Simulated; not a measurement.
AlBSb₂ as one 8-atom ordering on the zincblende lattice, 8 atoms and 72 valence electrons in a cell of about 187 Å³, was run 7 times, each time on 4 threads of Arm Neoverse V1, on a shared host. The times are single readings and vary with the host's load.

```
                  run  k mesh  irreducible k  cutoff (eV)  plane waves  bands  SCF iterations  wall time  peak host memory (GiB)
      relaxation, PBE   6×4×4             36          420         3733     44              48       47 s                    0.59
   relaxation, r2SCAN   6×4×4             36          500         4771     44              30       60 s                    0.93
           bands, PBE   6×4×4             36          420         3661     42               7       23 s                    0.89
 single point, r2SCAN   6×4×4             36          500         4771     42               7       18 s                    0.88
  single point, HSE06   4×2×4             18          420         3661     42              18    2.8 min                     3.4
single point, PBE+SOC   6×4×4             36          420         3661     84               9       72 s                       2
   single point, PBE0   4×2×4             18          420         3661     42              18    2.7 min                     3.4
```

The slowest run (single point, HSE06) took about 9 times as long as the quickest (single point, r2SCAN).

Only the levels marked +SOC include spin-orbit coupling.
